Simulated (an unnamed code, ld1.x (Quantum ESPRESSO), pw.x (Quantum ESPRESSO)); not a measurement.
## From atom to crystal: TM potential for arsenic (As)

arsenic (As), norm-conserving Troullier–Martins (Kleinman–Bylander form), made with ld1.x (Quantum ESPRESSO) 7.5 (PBE, scalar-relativistic). Core [Ar] 3d10, reference 4s2 4p2.5 (charge +0.5). Waves: 4p (bound): rc 2.00 bohr; 4s (bound): rc 1.55 bohr. Local part: the s channel. Core correction: none.

Atomic tests: cutoffs needed: 35 Ry and 50 Ry (the cutoffs (Ry, on a coarse ladder) from which the occupation-weighted sum of valence levels, in a spherical-Bessel basis at the reference potential, stays within 10 and 1 mRy of its value at 400 Ry); ghost test: no extra level below or beside the all-electron valence levels (p, s, d, f tested) (spherical-Bessel basis up to 400 Ry, 20 bohr box); largest excitation error: +25 meV (all-electron minus pseudo) for 4s0 4p5, out of 7 test configurations.

Crystal test: bcc As in pw.x 7.5, no spin, 14³ k-points, Fermi–Dirac smearing 0.01 Ry, cutoffs 60/240 Ry. The reference is all-electron LAPW (unnamed code) with the same functional, mesh and smearing; V0 and B0 come from Birch–Murnaghan fits to the pressures at five volumes. Errors are pseudo minus all-electron; Δ is the rms difference of the E(V) curves that follow from these fits, minima aligned, over ±6 % about the mean V0. Mesh and smearing are coarse, so the numbers serve the comparison and aren't converged zero-temperature values; the lattice is a test structure that the element need not adopt.

| V (Å³/atom) | P all-electron (GPa) | P pseudo (GPa) |
| --- | --- | --- |
| 18.145 | 4.42 | -2.94 |
| 18.622 | 1.94 | -4.77 |
| 19.100 | -0.22 | -6.36 |
| 19.578 | -2.11 | -7.74 |
| 20.055 | -3.75 | -8.93 |

All-electron: a0 = 3.365 Å (V0 = 19.05 Å³/atom), B0 = 81.7 GPa.

Pseudopotential: mean pressure error (GPa): -6.20. The pressure does not cross zero within the volumes sampled, so no fit is given. This is a poor potential for the solid.

Task: At the middle volume, how do free energy and pressure move when the wave cutoff is lowered (ecutrho kept at four times it)?

Result:

| cutoff (Ry) | shift of F (meV/atom) | shift of P (GPa) |
| --- | --- | --- |
| 27 | +176.6 | -1.42 |
| 36 | +69.1 | -2.13 |
| 48 | +4.1 | -0.35 |

The run at the middle volume (104 k-points, 6 iterations) took about 8.5 s on one core of a shared host (Intel(R) Xeon(R) Platinum 8559C, 192 threads, 1488 GiB, load 89).
